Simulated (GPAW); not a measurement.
# CrF2 (P-3m1) in GPAW: a series of runs

The runs below take CrF2 through band structure, with PBEsol, RPBE, revPBE.

All numbers are computed with GPAW 26.7.0; they aren't measurements. Logs are shortened: lines on timing, memory, paths and dates and some standing lists are left out, and cuts for length are marked. The log counts tension as positive stress, the text compression.

## (1) The structure

The structure is trigonal, space group P-3m1 (No. 164). The conventional cell has a = 3.036 Å, b = 3.036 Å, c = 4.898 Å, α = 90.00°, β = 90.00°, γ = 120.00°. Cr (site symmetry -3m) has 6 F at 2.14 Å as nearest neighbours. F (site symmetry 3m) has 3 Cr at 2.14 Å as nearest neighbours.

Measurements of this composition are mostly on another form, of space group No. 14.

## (2) Band structure, PBEsol, collinear spin, ferromagnetic start

File run.py:

```python
from ase.dft.bandgap import bandgap
from ase.io import read, write
from ase.units import GPa
from gpaw import GPAW, PW, setup_paths

setup_paths.insert(0, '.')

atoms = read('CrF2.xyz')
atoms.set_initial_magnetic_moments([3.0, 0.0, 0.0])

calc = GPAW(mode=PW(800),
            xc='PBEsol',
            kpts={'size': (7, 7, 5), 'gamma': True},
            occupations={'name': 'fermi-dirac', 'width': 0.05},
            nbands=21,
            convergence={'density': 1e-05, 'energy': 1e-05},
            maxiter=150,
            txt='gpaw.txt')
atoms.calc = calc
energy = atoms.get_potential_energy()
forces = atoms.get_forces()
stress = atoms.get_stress()
calc.write('gs.gpw')
write('result.traj', atoms)
print(f'Energy: {energy:.6f} eV')
print('Forces (eV/A):')
print(forces.round(4))
print('Stress (GPa):', (stress / GPa).round(3))
print('Moments:', calc.get_magnetic_moments().round(3))
print('Fermi level:', round(calc.get_fermi_level(), 4), 'eV')
print(f'Gap: {bandgap(calc)[0]:.4f} eV, direct: {bandgap(calc, direct=True)[0]:.4f} eV')

path = atoms.cell.bandpath('GMKGALHA,LM,KH', npoints=80, eps=1e-4)
bs_calc = calc.fixed_density(kpts=path, symmetry='off', nbands=32,
                             convergence={'bands': 'CBM+6.0', 'eigenstates': 1e-6}, txt='bands.txt')
bs = bs_calc.band_structure()
bs.write('bs.json')
print(f'Gap on the path: {bandgap(bs_calc)[0]:.4f} eV')
```

File CrF2.xyz:

```xyz
3
Lattice="3.0364826424 0.0000000000 0.0000000000 -1.5182413212 2.6296711065 0.0000000000 0.0000000000 0.0000000000 4.8984767100" Properties=species:S:1:pos:R:3 pbc="T T T"
Cr     0.0000000000      0.0000000000      0.0000000000
F     -0.0000000002      1.7531140711      1.2344161309
F      1.5182413214      0.8765570354      3.6640605791
```

Potentials or basis: PAW data sets generated in the run's folder for this functional, pw.

On the command line:

```bash
$ gpaw-setup -f PBEsol Cr F
$ OMP_NUM_THREADS=1 python run.py
```

gpaw.txt:

```text
__  _  _
 | _ |_)|_||  |
 |__||  | ||/\| - 26.7.0

Input parameters:
  mode=PW(ecut=800.0),
  convergence={'density': 1e-05, 'energy': 1e-05},
  kpts=MonkhorstPack(size=(7, 7, 5), gamma=True),
  maxiter=150,
  nbands=21,
  occupations=Occupations(name='fermi-dirac', width=0.05),
  xc=XC(name='PBEsol')

Diagonalizing LCAO Hamiltonian
Converting LCAO to pw mode

            F

         F

       Cr

Atoms  # Å, Bohr magnetons
|   | symbol |         x |        y |        z |    initial magnetic moments |
|---|--------|-----------|----------|----------|-----------------------------|
| 0 |     Cr |  0.000000 | 0.000000 | 0.000000 | ( 0.0000,  0.0000,  3.0000) |
| 1 |      F | -0.000000 | 1.753114 | 1.234416 | ( 0.0000,  0.0000,  0.0000) |
| 2 |      F |  1.518241 | 0.876557 | 3.664061 | ( 0.0000,  0.0000,  0.0000) |

Unit cell  # Å
| periodic |         x |        y |        z |  lengths |     angles |
|----------|-----------|----------|----------|----------|------------|
|      yes |  3.036483 | 0.000000 | 0.000000 | 3.036483 |  90.000000 |
|      yes | -1.518241 | 2.629671 | 0.000000 | 3.036483 |  90.000000 |
|      yes |  0.000000 | 0.000000 | 4.898477 | 4.898477 | 120.000000 |

Number of symmetries: 12
Symmetry operations  # r_c * U_cc + t_c -> r_c
|    | kind |            matrix            |
|----|------|------------------------------|
|  0 |  σ   |  1, 1, 0,  0,-1, 0,  0, 0, 1 |
|  1 |  S6  |  1, 1, 0, -1, 0, 0,  0, 0,-1 |
|  2 |  E   |  1, 0, 0,  0, 1, 0,  0, 0, 1 |
|  3 |  C2  |  1, 0, 0, -1,-1, 0,  0, 0,-1 |
|  4 |  C2  |  0, 1, 0,  1, 0, 0,  0, 0,-1 |
|  5 |  C3  |  0, 1, 0, -1,-1, 0,  0, 0, 1 |
|  6 |  S6  |  0,-1, 0,  1, 1, 0,  0, 0,-1 |
|  7 |  σ   |  0,-1, 0, -1, 0, 0,  0, 0, 1 |
|  8 |  σ   | -1, 0, 0,  1, 1, 0,  0, 0, 1 |
|  9 |  i   | -1, 0, 0,  0,-1, 0,  0, 0,-1 |
| 10 |  C3  | -1,-1, 0,  1, 0, 0,  0, 0, 1 |
| 11 |  C2  | -1,-1, 0,  0, 1, 0,  0, 0,-1 |

BZ-sampling:
  Number of BZ points: 245
  Number of IBZ points: 32

  Monkhorst-Pack size: [7, 7, 5]
  Monkhorst-Pack shift: [0, 0, 0]

K-points  # in reciprocal-cell coordinates
|     |                                coordinates |     weight |
|-----|--------------------------------------------|------------|
|   0 | (  0.00000000,   0.00000000,   0.00000000) | 0.00408163 |
|   1 | (  0.00000000,   0.00000000,   0.20000000) | 0.00816327 |
|   2 | (  0.00000000,   0.00000000,   0.40000000) | 0.00816327 |
|   3 | (  0.14285714,   0.00000000,  -0.40000000) | 0.02448980 |
|   4 | (  0.14285714,   0.00000000,  -0.20000000) | 0.02448980 |
|   5 | (  0.14285714,   0.00000000,   0.00000000) | 0.02448980 |
|   6 | (  0.14285714,   0.00000000,   0.20000000) | 0.02448980 |
|   7 | (  0.14285714,   0.00000000,   0.40000000) | 0.02448980 |
|   8 | (  0.28571429,  -0.14285714,   0.00000000) | 0.02448980 |
|   9 | (  0.28571429,  -0.14285714,   0.20000000) | 0.04897959 |
| ... |                                            |            |
|  31 | (  0.42857143,   0.42857143,   0.40000000) | 0.04897959 |

Plane wave coefficients: 2023
Cutoff: 800.0 eV

Spin-components: 2 (collinear spins)
Bands:           21
Projectors:      16
Spin-degeneracy: 1
Datatype:        complex128

Parallelization:
  kpt:    1
  domain: 1
  band:   1

Density:
  Valence electrons: 20.0
  Components: 2
  Grid points: [20 20 32]
  Charge: 0.0  # |e|

Potential:
  Grid points: [20 20 32]

species:
  Cr:
    name:    Chromium
    Z:       24.0
    valence: 6
    core:    18
    charge:  0.0  # [|e|]
    compensation charges:
      type: gauss
      rc: 0.35  # [Å]
      lmax: 2
    cutoffs:
      filter: 2.14  # [Å]
      core: 3.04  # [Å]
    projectors
    | kind |    occ | energy [eV] | rcut [Å] |
    |------|--------|-------------|----------|
    |   4s |  1.000 |      -4.015 |    1.164 |
    |   4p |  0.000 |      -0.955 |    1.217 |
    |   3d |  5.000 |      -2.928 |    1.111 |
    |    s |        |      23.196 |    1.164 |
    |    p |        |      26.257 |    1.217 |
    |    d |        |      24.283 |    1.111 |

    Using partial waves for Cr as LCAO basis

  F:
    name:    Fluorine
    Z:       9.0
    valence: 7
    core:    2
    charge:  0.0  # [|e|]
    compensation charges:
      type: gauss
      rc: 0.20  # [Å]
      lmax: 2
    cutoffs:
      filter: 1.14  # [Å]
      core: 0.74  # [Å]
    projectors
    | kind |    occ | energy [eV] | rcut [Å] |
    |------|--------|-------------|----------|
    |   2s |  2.000 |     -29.719 |    0.635 |
    |   2p |  5.000 |     -11.050 |    0.635 |
    |    s |        |      -2.507 |    0.635 |
    |    p |        |      16.162 |    0.635 |
    |    d |        |       0.000 |    0.635 |

    Using partial waves for F as LCAO basis

Reference energy: -33965.150401  # eV

eigensolver:
  PPCG
  Converge bands: occupied
  niter=2

density mixing:
  MSR1-Mixer
  Pratt-step length: 0.05
  Maximum mixing coefficient: 0.75
  Old densities: 10
  SVD Regularization: 0.005
  Good broyden scale: 1.0
  Trust region scale: 1.0
  Backstep threshold: 4.0
  History deletion threshold: 6.0
  Fourier metric: weight=20.0, sigma=0.015

occupation numbers:
  Fermi-Dirac:
    width: 0.0500  # eV

poisson solver:
  ecut: 6400.0  # eV

xc functional:
  name: PBEsol with 2 nearest neighbor stencil

convergence criteria:
- Maximum integral of absolute [dens]ity change: 1e-05 electrons / valence electron
- Maximum [total energy] change in last 3 cyles: 1e-05 eV / valence electron
- Maximum integral of absolute [eigenst]ate change: 4e-08 eV^2 / valence electron
maximum number of iterations: 150

SCF iterations
|iter     | |      energy | eigst |  dens |  magmom |
|---------|-|-------------|-------|-------|---------|
|iter:   1| |  -19.297085 | +0.01 |       |  +2.9838|
|iter:   2| |  -19.250059 | -1.86 | -0.76 |  +3.0277|
|iter:   3| |  -19.518165 | -1.19 | -0.79 |  +3.8767|
|iter:   4| |  -19.526641 | -1.00 | -1.37 |  +3.9534|
|iter:   5| |  -19.410275 | -1.60 | -1.42 |  +3.9890|
|iter:   6| |  -19.412118 | -3.61 | -2.04 |  +4.0158|
|iter:   7| |  -19.412089 | -4.90 | -2.75 |  +4.0069|
|iter:   8| |  -19.412109c| -5.86 | -3.10 |  +4.0001|
|iter:   9| |  -19.412109c| -6.83 | -3.90 |  +3.9999|
|iter:  10| |  -19.412109c| -7.55c| -4.36 |  +4.0000|
|iter:  11| |  -19.412109c| -8.43c| -5.05c|  +4.0000|

Converged in 11 steps
Energy contributions relative to reference atoms: (reference = -33965.150401)

Energy contributions:
  Kinetic:          13.107334
  Coulomb:         -15.862245
  Zero:              0.261758
  External:          0.000000
  Xc:              -16.897921
  Entropy:          -0.042071
  Spinorbit:         0.000000
  ----------------------------
  Free energy:     -19.433145
  Extrapolated:    -19.412109

dipole moment: (-3.613515, -6.258792, -11.658700)  # |e|*Ang

Total magnetic moment: (0.000000, 0.000000, 3.999997)

Local magnetic moments
|        x |        y |        z |
|----------|----------|----------|
| 0.000000 | 0.000000 | 3.479751 |  # Cr   0
| 0.000000 | 0.000000 | 0.043943 |  # F    1
| 0.000000 | 0.000000 | 0.043943 |  # F    2

Fermi level: 4.466
Eigenvalues  # (at kpt = [0.000, 0.000, 0.000])
| band index |      eig [eV] | occ [0-1] |      eig [eV] | occ [0-1] |
|------------|---------------|-----------|---------------|-----------|
|          0 |       -20.654 |     1.000 |       -20.514 |     1.000 |
|        ... |               |           |               |           |
|          3 |        -2.177 |     1.000 |        -1.728 |     1.000 |
|          4 |        -2.177 |     1.000 |        -1.728 |     1.000 |
|          5 |        -1.035 |     1.000 |        -0.934 |     1.000 |
|          6 |        -1.035 |     1.000 |        -0.934 |     1.000 |
|          7 |        -0.928 |     1.000 |        -0.786 |     1.000 |
|          8 |         2.697 |     1.000 |         5.810 |     0.000 |
|          9 |         2.698 |     1.000 |         6.303 |     0.000 |
|         10 |         2.833 |     1.000 |         6.303 |     0.000 |
|         11 |         4.376 |     0.859 |         6.592 |     0.000 |
|         12 |         4.376 |     0.858 |         7.143 |     0.000 |
|         13 |         5.179 |     0.000 |         7.144 |     0.000 |
|         14 |        10.508 |     0.000 |        11.515 |     0.000 |
|         15 |        14.074 |     0.000 |        14.810 |     0.000 |
|         16 |        14.791 |     0.000 |        17.476 |     0.000 |
|         17 |        14.792 |     0.000 |        17.476 |     0.000 |
|        ... |               |           |               |           |
|         20 |        20.903 |     0.000 |        22.101 |     0.000 |

No gap
No difference between direct/indirect transitions

Forces  # eV/Ang
|       x |        y |        z |
|---------|----------|----------|
| 0.00000 |  0.00000 |  0.00000 |  # Cr   0
| 0.00000 |  0.00000 | -1.23875 |  # F    1
| 0.00000 | -0.00000 |  1.23875 |  # F    2

Stress tensor  # eV/Ang^3
|         x |         y |        z |
|-----------|-----------|----------|
| -0.002422 |  0.000000 | 0.000000 |
|  0.000000 | -0.002422 | 0.000000 |
|  0.000000 |  0.000000 | 0.082207 |

# Writing to gs.gpw (mode='')
```

Run time: 60 s. Hardware: 1 thread of Intel Xeon 6975P-C (Granite Rapids), shared host; peak memory 0.44 GiB.

Results:

| Item | Value |
| --- | --- |
| Free energy | -19.4331 eV |
| Pressure | -4.1 GPa |
| Largest force | 1.239 eV/Å |
| Band gap along the path | none (metal or under the smearing width) |
| Net moment | 4.00 μB per cell |
| Site moments | Cr +3.48; F +0.04 μB |

Forces on the atoms (eV/Å):
```
Cr   0.000  0.000  0.000
F    0.000  0.000 -1.239
F    0.000  0.000  1.239
```

Levels at the corners of the path, in eV from the Fermi level:
Spin up:
```
point  band 8  band 9  band 10  band 11  band 12  band 13  band 14  band 15
    Γ   -5.39   -1.77    -1.77    -1.63    -0.09    -0.09     0.71     6.04
    M   -6.13   -2.35    -0.96    -0.95    -0.01     0.20     5.26     7.33
    K   -6.31   -1.40    -1.40    -1.35     0.02     0.02     7.67     7.67
    Γ   -5.39   -1.77    -1.77    -1.63    -0.09    -0.09     0.71     6.04
    A   -5.57   -1.78    -1.78    -1.58    -0.05    -0.05     1.99     4.36
    L   -5.93   -2.35    -0.96    -0.94    -0.04     0.17     5.43     7.40
    H   -6.36   -1.42    -1.42    -1.32     0.13     0.13     7.82     7.82
    A   -5.57   -1.78    -1.78    -1.58    -0.05    -0.05     1.99     4.36
    L   -5.93   -2.35    -0.96    -0.94    -0.04     0.17     5.43     7.40
    M   -6.13   -2.35    -0.96    -0.95    -0.01     0.20     5.26     7.33
    K   -6.31   -1.40    -1.40    -1.35     0.02     0.02     7.67     7.67
    H   -6.36   -1.42    -1.42    -1.32     0.13     0.13     7.82     7.82
```
Spin down:
| point | band 5 | band 6 | band 7 | band 8 | band 9 | band 10 | band 11 | band 12 |
| --- | --- | --- | --- | --- | --- | --- | --- | --- |
| Γ | -6.19 | -5.40 | -5.40 | -5.25 | 1.34 | 1.84 | 1.84 | 2.13 |
| M | -6.26 | -6.20 | -6.12 | -5.99 | 0.79 | 2.73 | 2.80 | 2.91 |
| K | -6.90 | -6.22 | -6.22 | -6.14 | 1.95 | 1.95 | 2.34 | 2.87 |
| Γ | -6.19 | -5.40 | -5.40 | -5.25 | 1.34 | 1.84 | 1.84 | 2.13 |
| A | -6.13 | -6.13 | -5.47 | -5.47 | 1.65 | 1.83 | 1.83 | 2.71 |
| L | -6.27 | -6.16 | -5.83 | -5.74 | 0.84 | 2.73 | 2.79 | 2.91 |
| H | -6.75 | -6.44 | -5.99 | -5.99 | 1.96 | 1.96 | 2.43 | 2.95 |
| A | -6.13 | -6.13 | -5.47 | -5.47 | 1.65 | 1.83 | 1.83 | 2.71 |
| L | -6.27 | -6.16 | -5.83 | -5.74 | 0.84 | 2.73 | 2.79 | 2.91 |
| M | -6.26 | -6.20 | -6.12 | -5.99 | 0.79 | 2.73 | 2.80 | 2.91 |
| K | -6.90 | -6.22 | -6.22 | -6.14 | 1.95 | 1.95 | 2.34 | 2.87 |
| H | -6.75 | -6.44 | -5.99 | -5.99 | 1.96 | 1.96 | 2.43 | 2.95 |

Caveat: a cell with one magnetic atom can't hold antiferromagnetic order, which such compounds often take; semilocal functionals often make such compounds metallic where correlation or magnetic order opens a gap, which also shifts bond lengths; forces of over 1 eV/Å show positions far from the minimum, so gaps and moduli don't describe the material at rest.

(Continued in part 2 of 3.)
